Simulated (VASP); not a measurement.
**AlGaAs2 (ordered alloy on zincblende lattice): gaps by functional in VASP**

```xyz
4
Lattice="2.0067 1.1586 6.5457 -2.0067 1.1586 6.5457 0.0000 -2.3171 6.5457" Properties=species:S:1:pos:R:3 pbc="T T T"
Al    2.0067    1.1586    6.5521
Ga    0.0000    0.0000    9.8152
As    0.0000    0.0000    7.3586
As    0.0000    0.0000   17.1847
```

All runs share this cell. Band v is the last that the valence electrons fill when counted band by band, and c is the next. A negative gap between them is a band overlap, as in a metal.

```
 level  gap (eV)  least direct gap (eV)  pressure (GPa)
   PBE      0.88                   0.88             2.5
   LDA      0.72                   0.72            -1.8
PBEsol      0.81                   0.81             0.0
```

Cost: 3 timed runs behind this (inputs of 4 atoms) took 2.6 to 2.9 min of wall time each, on one MPI rank of Intel Xeon 6975P-C. The hosts were shared, so the times are rough.
